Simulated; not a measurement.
## Zn2Se3: from a trial structure to a relaxed crystal

Theory: DFT PBE, scalar-relativistic, plane waves, PAW. Cutoff 420 eV, Γ-centred k mesh, Gaussian smearing, no spin polarisation in the final step.

The start puts Zn2Se3 on the sites of a reported Mg3P2 cell (Pn-3m, No. 224), with Zn in place of P, Se in place of Mg, at a guessed volume.

```xyz
10
Lattice="6.2524 0.0000 0.0000 0.0000 6.2524 0.0000 0.0000 0.0000 6.2524" Properties=species:S:1:pos:R:3 pbc="T T T"
Zn    1.5631    1.5631    1.5631
Zn    1.5631    4.6893    4.6893
Zn    4.6893    4.6893    1.5631
Zn    4.6893    1.5631    4.6893
Se    0.0000    3.1262    3.1262
Se    0.0000    3.1262    0.0000
Se    3.1262    0.0000    3.1262
Se    0.0000    0.0000    3.1262
Se    3.1262    0.0000    0.0000
Se    3.1262    3.1262    0.0000
```

Cell and atoms relax at zero pressure; the relaxation can't lower the symmetry of the start.

The zero of energy is the elements' standard structures at the same level; no fitted shifts are applied.

(1) What does it relax into?

(2) What are its volume, energy, density and gap?

Results:

(1) It keeps Pn-3m (No. 224). Conventional cell: a = 6.222 Å. Zn is coordinated by 6 Se at 2.69 Å; Se is coordinated by 4 Zn at 2.69 Å and 4 Se at 3.11 Å.

Space group Pn-3m:1 (No. 224). a = 6.222 Å, b = 6.222 Å, c = 6.222 Å, α = 90.00°, β = 90.00°, γ = 90.00°
| atom | site | symmetry | x | y | z |
| --- | --- | --- | --- | --- | --- |
| Zn | 4b | .-3m | 0.2500 | 0.2500 | 0.2500 |
| Se | 6d | -42.m | 0.0000 | 0.5000 | 0.5000 |

(2) The volume per atom is 24.09 Å³. The density is 5.07 g/cm³. The energy over the elements is -0.08 eV/atom and the gap on the 6×6×6 mesh is 0 eV (a metal).

The final run used a 6×6×6 mesh on its 10-atom cell and 0.10 eV smearing. The k mesh leaves about 4 meV/atom of noise in metals. Symmetry constrained the relaxation, so the result can be a saddle point.

Cost: 2 runs of about 0.98 core-minutes in all, on Intel Xeon 6975P-C (Granite Rapids) (shared hosts).